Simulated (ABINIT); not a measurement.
TiAs:

```
Ti As
1.0
     0.00000    2.88157    2.88157
     2.88157    0.00000    2.88157
     2.88157    2.88157    0.00000
Ti As
1 1
Direct
  0.00000 0.00000 0.00000
  0.75000 0.75000 0.75000
```

The cell was built by a generator and needn't be a form met in nature.

| Property | Result |
| --- | --- |
| Program | ABINIT 10.8.3 (patched build) |
| Task | relaxation of cell and atoms |
| Functional | PBE |
| Dispersion | D2 |
| Potentials or basis | SG15 NC PBE v1.2 |
| Cutoff | 707 eV |
| k mesh | 6 × 6 × 6 |
| Occupations | fermi-dirac, width 0.05 eV |
| Spin | no spin polarisation |

At the start: pressure -2.9 GPa; volume 23.93 Å³/atom.

Task: Where does the relaxation end?

Result: Over 4 steps the energy falls by 8.5 meV/atom and the volume is 23.01 Å³/atom (-3.8 %); space group F-43m (No. 216, to 0.05 Å).

Step by step:
| step | energy change (eV) | largest force (eV/Å) | pressure (GPa) | volume (Å³) |
| --- | --- | --- | --- | --- |
| 1 | 0.0000 | 0.0000 | -2.85 | 47.85 |
| 2 | -0.0066 | 0.0000 | -2.26 | 47.44 |
| 3 | -0.0169 | 0.0000 | 0.12 | 45.94 |
| 4 | -0.0170 | 0.0000 | -0.01 | 46.02 |

Final structure:
```xyz
2
Lattice="0.0000 2.8442 2.8442 2.8442 0.0000 2.8442 2.8442 2.8442 0.0000" Properties=species:S:1:pos:R:3 pbc="T T T"
Ti    0.0000    0.0000    0.0000
As    4.2663    4.2663    4.2663
```

Caveat: pairwise dispersion overbinds metals, which lowers pressure and volume.

Run time: the PBE+D2 cell relaxation behind this (2 atoms in its input) took 70 s (wall time) on one thread of Arm Neoverse V1. The command was `abinit run.abi > log 2>&1`. The host was shared with other jobs.
